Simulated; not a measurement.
Level: r2SCAN, no spin polarisation; 500 eV; 5×5×6 Γ-centred mesh; cold occupations (width 0.0549 eV); the program, fixed geometry. The cell carries a charge of -1 e on a uniform background.

Computed maps in the lattice plane spanned by a (left to right, 5.98 Å, 18 points from zero) and b (bottom to top, 5.98 Å, 18 points from zero), 90° apart, at height 0.989 along c. The fields are smooth PAW ones with compensation charges, not the true ones near nuclei.

Valence density. Digits on a logarithmic scale: 0 up to 0.03 e/Å³, each further digit a factor of 1.6, 9 from 1.3 e/Å³ up:
```
999996421100012357
999996421100001348
999995432100001247
799865443211012345
566555554321123445
544445565433234555
543345566544445566
542234556555555666
432123455678766665
321112345799986554
210012345899996543
100012345899986432
100112345689975432
211223445566655432
333334444444444443
455544444333344444
688765443222233445
999985432111123346
```

ELF. Ten even steps from '0' (0.02) to '9' (0.83):
```
689752110000001113
689752100000000113
577641111000000112
244321355310001211
111113787520002453
421137898731014787
841037888742236899
851026787632246899
840013566332235788
520001233210023566
100000022204013332
000000122200022210
000001233221233210
000023554322234321
111124665322345542
122113564211245542
244311343100134421
567631121000023212
```

Q: The cell is GaAgSe2. Which atoms lie within 0.2 Å of this plane, and where (fractions of a and b)?

A: Ga at (0.62, 0.37), Ag at (0.09, 0.91). The whole cell:
```yaml
crystal:
  lattice:
    - [4.23353, 4.22457, 0.00000]
    - [4.23353, -4.22457, 0.00000]
    - [4.07576, 0.00000, -5.13865]
  atoms:
    - { symbol: Se, position: [0.99800, 0.68000, 0.77300] }
    - { symbol: Se, position: [0.68000, 0.99800, 0.27300] }
    - { symbol: Ga, position: [0.61730, 0.37470, 0.98900] }
    - { symbol: Ga, position: [0.37470, 0.61730, 0.48900] }
    - { symbol: Se, position: [0.51100, 0.27500, 0.71300] }
    - { symbol: Se, position: [0.27500, 0.51100, 0.21300] }
    - { symbol: Ag, position: [0.09470, 0.90530, 0.00000] }
    - { symbol: Ag, position: [0.90530, 0.09470, 0.50000] }
```

Origin: a known structure type with other elements, at an estimated volume, so it need not be a known compound. Caveats: many states at the Fermi level without spin polarisation, so a magnetic state may lie lower; charged cell with a uniform background.

Cost: the run behind this (8 atoms in its input) took 2.8 min of wall time on one thread (processor not recorded). The program was a development build.
